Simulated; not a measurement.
# YP (rocksalt type): Wannier functions and tight-binding models, part 2 of 3

Where do the localised orbitals of YP (rocksalt type) sit, how far are they spread, and how do the settings change that? Plan: PBE, anion s p, 6×6×6; PBE, anion s p, 4×4×4; PBE, anion s p, 8×8×8; PBE, anion p, 6×6×6; PBE, metal d and anion p, 6×6×6; PBE, metal d and anion p, disentangled, 6×6×6; PBE, metal d, 6×6×6; r2SCAN, anion s p, 6×6×6; r2SCAN, metal d and anion p, 6×6×6; r2SCAN, metal d, 6×6×6 (level, trial orbitals, Wannier mesh).

Plane waves, PAW. The steps go on from the part before.

**6. PBE, metal d and anion p, 6×6×6**

Input file input.yaml:

```yaml
crystal:
  lattice:
    - [0.0, 2.8419402559, 2.8419402559]
    - [2.8419402559, 0.0, 2.8419402559]
    - [2.8419402559, 2.8419402559, 0.0]
  atoms:
    - { symbol: "Y", position: [0.0, 0.0, 0.0] }
    - { symbol: P, position: [0.5, 0.5, 0.5] }
kpoints:
  mp_grid: { grid: [6, 6, 6] }
  band_path:
    path:
      - [[0.0, 0.0, 0.0], [0.5, 1.075752107538e-34, 0.5], [0.625, 0.25, 0.625]]
      - [[0.375, 0.375, 0.75], [0.0, 0.0, 0.0], [0.5, 0.5, 0.5], [0.5, 0.25, 0.75], [0.5, 1.075752107538e-34, 0.5]]
    npoints: 10
hamiltonian:
  xc: pbe
scf:
  occupations: { method: fermi_dirac, width: 0.02 }
  n_extra_bands: 6
output:
  forces: false
  stress: false
  eigenvalues: true
  wannier:
    kmesh: [6, 6, 6]
    projections: [{ species: "Y", l: d, shell: 4 }, { species: P, l: p, shell: 3 }]
    minimise: true
    write_hr: true
    conv_tol: 1.0e-08
    max_iter: 3000
  write_density: true
  write_potential: true
  elf: true
  volumetric_format: npy
```

On the command line:

```console
> dft run input.yaml --threads 4 --pin off --max-ram 3686MiB --backend cpu --events-out ev --progress --plain --runs-dir out
```

Output:

```text
Warning: RAYON_NUM_THREADS=4 ignored (pool sized by the plan → 4); use --threads N
scf.n_extra_bands = 6 over 8 filled bands (N_el = 16.0): the run solves 14 bands
Engine: dft, aarch64-unknown-linux-gnu
Pseudopotentials: kind: paw
Pseudopotential: Y, paw, valence charge 11, recommended cutoff 420 eV (normal), Y.paw
Pseudopotential: P, paw, valence charge 5, recommended cutoff 420 eV (normal), P.paw
Functional definition: PBE
  parameter kappa = 0.804
  parameter beta = 0.06672455060314922
  exchange = pbe_x(kappa = kappa, mu = beta*pi^2/3)
  correlation = pbe_c(beta = beta)
Crystal: 2 atoms, lattice volume = 45.907 Å³
Basis set: ecut = 420 eV, 893 PW (Γ)
Bands: 14, of which v1, the nominal top of the filled ones, is band 8 counted from 1 (7 counted from 0)
Symmetry: 48 space group operations
Space group: Fm-3m (ITA 225), of the structure as read, at distance tolerance 3.6e-5 Å
k-points: 16 of 216
Non-local potential: Y, projectors of the file, l = 0: 3, l = 1: 2, l = 2: 2, l = 3: 1
Non-local potential: P, projectors of the file, l = 0: 2, l = 1: 2, l = 2: 2
PAW form: soft (Blöchl's): semilocal exchange-correlation on the pseudo side does not see the compensation charge
PAW one-centre angular grid: Y, 590 points (default); XC on 64 Gauss nodes
PAW one-centre angular grid: P, 110 points (default); XC on 64 Gauss nodes
Initial density: superposition of atomic densities (neutral atoms: chi_scale 0, normalization atom), corrected by the library's trained network
Initial wavefunctions: pseudopotential atomic-orbital guess
Functional: x = pbe(κ = 0.804, μ = 0.2195149727645171), c = pbe(β = 0.06672455060314922)
SCF iter   1: F=—  HF=-4607.681819 eV  |F-HF|=—  |Δ(HF+E_count)|=         —  Δρ=9.46e-4  dr2=6.97e-4  ethr=1.77e-3  ⟨swp⟩=6.8  Hψ=1370  notcnv=0
preconditioner: auto → none  [insulator: Δε(μ)=0.293 eV  Ē_g=8.355 eV  σ=0.020 eV  W_gap=1.00  n_scr=14 (ndim 8)  ℏωp=15.5 eV  f_vac=0.000  D(μ)=0.01/eV (n_scr^D=0)  ε∞_Penn≈4.4]
SCF iter   2: F=—  HF=-4607.680880 eV  |F-HF|=—  |Δ(HF+E_count)|=   9.39e-4  Δρ=2.99e-4  dr2=1.50e-5  ethr=4.35e-6  ⟨swp⟩=2.4  Hψ=540  notcnv=0  defer=13
SCF iter   3: F=—  HF=-4607.680896 eV  |F-HF|=—  |Δ(HF+E_count)|=   1.64e-5  Δρ=1.51e-4  dr2=3.47e-6  ethr=9.40e-8  ⟨swp⟩=2.4  Hψ=285  notcnv=0  defer=13
iter 4 did not close the SCF: its close was put off for the readings that it lacked (scf_convergence_deferred on its scf_iter line)
SCF iter   4: F=-4607.680903 eV  HF=-4607.680903 eV  |F-HF|=4.64e-9  |Δ(HF+E_count)|=   6.55e-6  Δρ=8.30e-6  dr2=2.48e-8  ethr=2.17e-8  ⟨swp⟩=2.9  Hψ=330  notcnv=0  defer=13
iter 5 did not close the SCF: its close was put off for the readings that it lacked (scf_convergence_deferred on its scf_iter line)
SCF iter   5: F=-4607.680903 eV  HF=-4607.680903 eV  |F-HF|=8.12e-10  |Δ(HF+E_count)|=   1.36e-8  Δρ=1.90e-6  dr2=2.26e-9  ethr=1.55e-10  ⟨swp⟩=2.2  Hψ=278  notcnv=0  defer=13
SCF iter   6: F=-4607.680903 eV  HF=-4607.680903 eV  |F-HF|=4.91e-11  |Δ(HF+E_count)|=  5.18e-11  Δρ=3.05e-7  dr2=8.00e-11  ethr=1.41e-11  ⟨swp⟩=5.0  Hψ=886  notcnv=0
SCF 1 converged in 6 iterations: F = -4607.680903 eV  dr2 = 8.00e-11
NSCF: frozen V_eff on 62 k-points
NSCF: frozen V_eff on 19 k-points
the Wannier pass solved 19 of the 216 points of its mesh, and has the states at the others by symmetry: states obtained by the crystal's operations at points that were solved too leave a residual of 2.24e-13 eV (read by the count's bands and the next), within 4.17e-6 eV
NSCF: frozen V_eff on 19 k-points
the Wannier pass solved 19 of the 216 points of its mesh, and has the states at the others by symmetry: states obtained by the crystal's operations at points that were solved too leave a residual of 4.39e-13 eV (read by the count's bands and the next), within 4.17e-6 eV
SCF converged after 6 iterations
Free energy (F): -4607.680903 eV
Harris-Foulkes:  -4607.680903 eV  (|F-HF|=4.91e-11)
Internal energy: -4607.680882 eV  (E = F + TS)
E sigma→0 (E₀):  -4607.680892 eV
Entropy (-TS):   -0.000021 eV (-0.010 meV/atom)
Fermi energy:    9.150214 eV
--- Per-component energies (eV) ---
  E_band       = -98.332095
  E_kinetic    = 375.781969
  E_local      = -637.367290  (includes V_loc(G=0)·N_el)
  E_nonlocal   = 83.522091
  E_hartree    = 201.006186
  E_xc         = -236.210895
  E_vxc        = -261.648140  (∫ρ·V_xc dr)
  E_paw        = -3394.649575  (= ΣΔE_a)
  E_vpaw       = -60.633140  (= ΣTr[D̂ρ^β])
  E_aug_tail   = 0.000006  (compensation charges beyond the density's cutoff)
  E_ewald      = -999.763373
  E_smearing   = -0.000021  (= −TS)
  E_closure    = 0.000000  (closes the sum)
  Σ components = -4607.680903   (vs F -4607.680903, Δ=0.00e0)
--- Band table (eV; the first three rows and the last of 16) ---
  k-point 0: bands = ["-32.7698", "-12.6967", "-12.6967", "-12.6967", "-0.9972", "9.7222", "9.7222", "9.7222", "10.8462", "10.8462", "10.8462", "11.5417", "11.5417", "13.7298"]
  k-point 1: bands = ["-32.7657", "-12.7617", "-12.7029", "-12.7029", "-0.6707", "8.0278", "8.6793", "8.6793", "11.3426", "11.3426", "11.3629", "13.0388", "13.0388", "15.0779"]
  k-point 2: bands = ["-32.7574", "-12.8875", "-12.7150", "-12.7150", "0.1052", "6.0314", "7.6900", "7.6900", "12.0470", "12.4962", "12.4962", "15.4385", "15.4385", "15.5894"]
  k-point 15: bands = ["-32.7480", "-12.8706", "-12.8091", "-12.7854", "0.2389", "6.8524", "7.4116", "7.4358", "10.9715", "13.2581", "13.3932", "14.2954", "14.4248", "16.7739"]
Wannier search: line search 1 of at most 3000: gauge-dependent spread (as the search counts it) 1.9923124 Å², largest recent change 4.8e-1 Å² and fall left 1.3e-3 Å² against conv_tol 1.0e-8 Å², 0 stops escaped
```

Wall time 1.5 s (4 threads of Arm Neoverse V2, shared host); peak memory 0.33 GiB.

wannier.win, as written (k points left out):

```
! dft wannier90 interface
! projections by site (counted from 0) and shell: 0 4D, 1 3P
! states of the run's bands (counted from 1): combinations of 6-16
! their least projectability: 0.2729
num_bands = 8
num_wann  = 8
num_iter  = 2000
conv_tol = 1e-8
conv_window = 5
guiding_centres = true
write_hr = true

begin unit_cell_cart
Ang
  0.0  2.8419402559  2.8419402559
  2.8419402559  0.0  2.8419402559
  2.8419402559  2.8419402559  0.0
end unit_cell_cart

begin atoms_frac
Y  0.0  0.0  0.0
P  0.5  0.5  0.5
end atoms_frac

mp_grid = 6 6 6
```

wannier.win names the bands that the functions span: combinations of 6-16 (counted from 1; 8 are filled by count, though the bands overlap). Combinations are drawn from entangled bands, so such a model needn't follow any one band.

The head of wannier.spreads.toml:

```toml
omega_i_ang2 = 22.67488331663
omega_d_ang2 = 0.000000000000000000000011385255674118795
omega_od_ang2 = 1.9598405969925328
omega_total_ang2 = 24.634723913622533
least_projectability = 0.2728921592952803
b_vectors_match_mmn = true
n_iter = 31
converged = true
rejected_fitted_steps = 0
```

The functions (centres in Å, on-site energies from the highest level of the last filled band):

```tsv
n	x	y	z	spread (Å²)	on-site (eV)	nearest atoms	distance (Å)
1	0.000	0.000	0.000	3.999	3.705	Y1	0.00
2	0.000	0.000	0.000	2.873	2.413	Y1	0.00
3	0.000	0.000	0.000	2.873	2.413	Y1	0.00
4	0.000	0.000	0.000	4.000	3.706	Y1	0.00
5	0.000	0.000	0.000	2.873	2.413	Y1	0.00
6	2.842	2.842	2.842	2.673	-0.992	P2	0.00
7	2.842	2.842	2.842	2.671	-0.993	P2	0.00
8	2.842	2.842	2.842	2.673	-0.992	P2	0.00
```

The largest hoppings ⟨m, 0|H|n, R⟩, one of each Hermitian pair (signs follow the phases of the functions):

```tsv
m	n	R	distance (Å)	t (eV)
8	1	0 0 1	2.84	-1.040
8	1	1 1 0	2.84	1.040
6	1	0 0 1	2.84	1.040
6	1	1 1 0	2.84	-1.040
7	4	1 0 1	2.84	-0.901
7	4	0 1 0	2.84	0.901
7	4	1 0 0	2.84	0.900
7	4	0 1 1	2.84	-0.900
8	4	0 1 0	2.84	-0.899
8	4	1 0 1	2.84	0.899
6	4	1 0 0	2.84	0.898
6	4	0 1 1	2.84	-0.898
5	5	1 -1 0	4.02	-0.597
2	2	0 1 0	4.02	-0.597
```

Interpolated bands at the corners of the path, eV from the highest level of the last filled band:

```tsv
point	e1	e2	e3	e4	e5	e6	e7	e8
Γ	0.00	0.00	0.00	1.12	1.12	1.12	1.82	1.82
X	-3.00	-1.07	-1.07	-0.80	2.91	4.56	4.56	5.59
U	-3.02	-2.89	-1.76	1.00	4.00	4.25	4.46	5.34
K	-3.02	-2.89	-1.76	1.01	4.00	4.25	4.46	5.34
Γ	0.00	0.00	0.00	1.12	1.12	1.12	1.82	1.82
L	-4.60	-2.38	-2.38	3.76	3.76	4.07	7.82	7.82
W	-2.67	-2.66	-2.54	2.55	2.55	4.27	4.60	5.13
X	-3.00	-1.07	-1.07	-0.80	2.91	4.56	4.56	5.59
```

Along the path each interpolated band stays within 0.05, 0.07, 0.10, 0.24, 0.19, 0.46, 0.96, 1.20 eV of the nearest computed level, from the lowest band up.

Misses of an eV or more mean that the model does not follow those bands.

The least projectability is 0.27: some state is hardly reached by the trial orbitals.

**7. PBE, metal d and anion p, disentangled, 6×6×6**

input.yaml, as its differences from that of step 6:

```diff
@@ -19,3 +19,3 @@
   occupations: { method: fermi_dirac, width: 0.02 }
-  n_extra_bands: 6
+  n_extra_bands: 8
 output:
@@ -31,5 +31,2 @@
     max_iter: 3000
-  write_density: true
-  write_potential: true
-  elf: true
-  volumetric_format: npy
+    disentanglement: { window: [-0.28, 18.72], frozen_window: [3.72, 10.72] }
```

On the command line:

```console
> dft run input.yaml --threads 4 --pin off --max-ram 3686MiB --backend cpu --events-out ev --progress --plain --runs-dir out
```

Output:

```text
Warning: RAYON_NUM_THREADS=4 ignored (pool sized by the plan → 4); use --threads N
scf.n_extra_bands = 8 over 8 filled bands (N_el = 16.0): the run solves 16 bands
[... 9 set-up lines as earlier in the session ...]
Crystal: 2 atoms, lattice volume = 45.907 Å³
Basis set: ecut = 420 eV, 893 PW (Γ)
Bands: 16, of which v1, the nominal top of the filled ones, is band 8 counted from 1 (7 counted from 0)
[... 2 set-up lines as earlier in the session ...]
k-points: 16 of 216
[... 8 set-up lines as earlier in the session ...]
SCF iter   1: F=—  HF=-4607.681738 eV  |F-HF|=—  |Δ(HF+E_count)|=         —  Δρ=9.99e-4  dr2=8.09e-4  ethr=1.77e-3  ⟨swp⟩=6.9  Hψ=1484  notcnv=0
preconditioner: auto → none  [insulator: Δε(μ)=0.293 eV  Ē_g=9.587 eV  σ=0.020 eV  W_gap=1.00  n_scr=14 (ndim 8)  ℏωp=15.5 eV  f_vac=0.000  D(μ)=0.01/eV (n_scr^D=0)  ε∞_Penn≈3.6]
SCF iter   2: F=—  HF=-4607.680880 eV  |F-HF|=—  |Δ(HF+E_count)|=   8.58e-4  Δρ=3.09e-4  dr2=1.82e-5  ethr=5.06e-6  ⟨swp⟩=2.4  Hψ=568  notcnv=0  defer=32
SCF iter   3: F=—  HF=-4607.680896 eV  |F-HF|=—  |Δ(HF+E_count)|=   1.63e-5  Δρ=1.57e-4  dr2=4.03e-6  ethr=1.14e-7  ⟨swp⟩=2.6  Hψ=309  notcnv=0  defer=32
SCF iter   4: F=—  HF=-4607.680902 eV  |F-HF|=—  |Δ(HF+E_count)|=   5.90e-6  Δρ=4.99e-5  dr2=5.41e-7  ethr=2.52e-8  ⟨swp⟩=2.4  Hψ=297  notcnv=0  defer=32
iter 5 did not close the SCF: its close was put off for the readings that it lacked (scf_convergence_deferred on its scf_iter line)
SCF iter   5: F=-4607.680903 eV  HF=-4607.680903 eV  |F-HF|=6.76e-9  |Δ(HF+E_count)|=   5.90e-7  Δρ=9.10e-6  dr2=2.94e-8  ethr=3.38e-9  ⟨swp⟩=2.7  Hψ=338  notcnv=0  defer=32
SCF iter   6: F=-4607.680903 eV  HF=-4607.680903 eV  |F-HF|=1.91e-9  |Δ(HF+E_count)|=   1.70e-8  Δρ=1.72e-6  dr2=2.86e-9  ethr=1.83e-10  ⟨swp⟩=5.2  Hψ=1078  notcnv=0
SCF 1 converged in 6 iterations: F = -4607.680903 eV  dr2 = 2.86e-9
NSCF: frozen V_eff on 62 k-points
NSCF: frozen V_eff on 19 k-points
the Wannier pass solved 19 of the 216 points of its mesh, and has the states at the others by symmetry: states obtained by the crystal's operations at points that were solved too leave a residual of 2.90e-13 eV (read by the count's bands and the next), within 4.17e-6 eV
NSCF: frozen V_eff on 19 k-points
the Wannier pass solved 19 of the 216 points of its mesh, and has the states at the others by symmetry: states obtained by the crystal's operations at points that were solved too leave a residual of 2.95e-13 eV (read by the count's bands and the next), within 4.17e-6 eV
SCF converged after 6 iterations
Free energy (F): -4607.680903 eV
Harris-Foulkes:  -4607.680903 eV  (|F-HF|=1.91e-9)
Internal energy: -4607.680882 eV  (E = F + TS)
E sigma→0 (E₀):  -4607.680892 eV
Entropy (-TS):   -0.000021 eV (-0.010 meV/atom)
Fermi energy:    9.150204 eV
--- Per-component energies (eV) ---
  E_band       = -98.332098
  E_kinetic    = 375.781964
  E_local      = -637.367181  (includes V_loc(G=0)·N_el)
  E_nonlocal   = 83.522208
  E_hartree    = 201.005989
  E_xc         = -236.210926
  E_vxc        = -261.648173  (∫ρ·V_xc dr)
  E_paw        = -3394.649569  (= ΣΔE_a)
  E_vpaw       = -60.633138  (= ΣTr[D̂ρ^β])
  E_aug_tail   = 0.000006  (compensation charges beyond the density's cutoff)
  E_ewald      = -999.763373
  E_smearing   = -0.000021  (= −TS)
  E_closure    = -0.000000  (closes the sum)
  Σ components = -4607.680903   (vs F -4607.680903, Δ=0.00e0)
--- Band table (eV; the first three rows and the last of 16) ---
  k-point 0: bands = ["-32.7698", "-12.6967", "-12.6967", "-12.6967", "-0.9972", "9.7221", "9.7221", "9.7221", "10.8462", "10.8462", "10.8462", "11.5418", "11.5418", "13.7298", "17.5915", "22.6415"]
  k-point 1: bands = ["-32.7657", "-12.7617", "-12.7028", "-12.7028", "-0.6707", "8.0278", "8.6793", "8.6793", "11.3426", "11.3426", "11.3629", "13.0388", "13.0388", "15.0779", "18.5035", "20.9204"]
  k-point 2: bands = ["-32.7574", "-12.8875", "-12.7150", "-12.7150", "0.1052", "6.0314", "7.6900", "7.6900", "12.0470", "12.4962", "12.4962", "15.4385", "15.4385", "15.5894", "18.6515", "18.6515"]
  k-point 15: bands = ["-32.7479", "-12.8706", "-12.8091", "-12.7854", "0.2388", "6.8524", "7.4116", "7.4358", "10.9715", "13.2581", "13.3932", "14.2954", "14.4248", "16.7739", "18.7440", "19.8516"]
Wannier search: line search 1 of at most 3000: gauge-dependent spread (as the search counts it) 1.5236302 Å², largest recent change 4.5e-1 Å² and fall left 4.3e-4 Å² against conv_tol 1.0e-8 Å², 0 stops escaped
```

Run time: 1.9 s. Hardware: 4 threads of Arm Neoverse V2, shared host; peak memory 0.38 GiB.

The windows are typed on the program's own energy scale, on which the last band filled by count tops at 9.72 eV (the bands overlap, so it is not filled everywhere).

The head of wannier.spreads.toml:

```toml
omega_i_ang2 = 19.57323468133265
omega_d_ang2 = 0.000000000000000000000000037015288225248533
omega_od_ang2 = 1.4863148684346768
omega_total_ang2 = 21.059549549767326
least_projectability = 0.4105568821655383
b_vectors_match_mmn = true
n_iter = 28
converged = true
rejected_fitted_steps = 0
dis_converged = true
dis_n_iter = 178
dis_n_moved = 0
dis_level_miss = 0.00472348115520234
```

The functions (centres in Å, on-site energies from the highest level of the last filled band):

```tsv
n	x	y	z	spread (Å²)	on-site (eV)	nearest atoms	distance (Å)
1	0.000	0.000	0.000	2.981	3.445	Y1	0.00
2	0.000	0.000	0.000	2.424	2.483	Y1	0.00
3	0.000	0.000	0.000	2.424	2.483	Y1	0.00
4	0.000	0.000	0.000	2.981	3.445	Y1	0.00
5	0.000	0.000	0.000	2.424	2.483	Y1	0.00
6	2.842	2.842	2.842	2.609	-0.971	P2	0.00
7	2.842	2.842	2.842	2.609	-0.971	P2	0.00
8	2.842	2.842	2.842	2.609	-0.971	P2	0.00
```

The largest hoppings ⟨m, 0|H|n, R⟩, one of each Hermitian pair (signs follow the phases of the functions):

```tsv
m	n	R	distance (Å)	t (eV)
8	1	1 1 0	2.84	1.047
8	1	0 0 1	2.84	-1.047
6	1	1 1 0	2.84	-1.047
6	1	0 0 1	2.84	1.047
7	4	1 0 1	2.84	-0.908
7	4	0 1 0	2.84	0.908
7	4	1 0 0	2.84	0.908
7	4	0 1 1	2.84	-0.908
```

Interpolated bands at the corners of the path, eV from the highest level of the last filled band:

```tsv
point	e1	e2	e3	e4	e5	e6	e7	e8
Γ	0.00	0.00	0.00	1.12	1.12	1.12	1.82	1.82
X	-3.00	-1.07	-1.07	-0.80	2.91	4.52	4.56	4.56
U	-2.98	-2.83	-1.77	1.08	3.98	4.16	4.35	4.58
K	-2.98	-2.83	-1.77	1.08	3.98	4.16	4.35	4.58
Γ	0.00	0.00	0.00	1.12	1.12	1.12	1.82	1.82
L	-4.60	-2.38	-2.38	3.76	3.76	4.07	7.82	7.82
W	-2.68	-2.68	-2.63	2.54	2.54	3.47	4.05	4.56
X	-3.00	-1.07	-1.07	-0.80	2.91	4.52	4.56	4.56
```

Along the path each interpolated band stays within 0.05, 0.04, 0.03, 0.21, 0.23, 0.32, 0.53, 0.77 eV of the nearest computed level, from the lowest band up; bands outside the frozen window needn't match, and between the mesh's points a coarse mesh lets the others stray too.

[end of part 2 of 3]
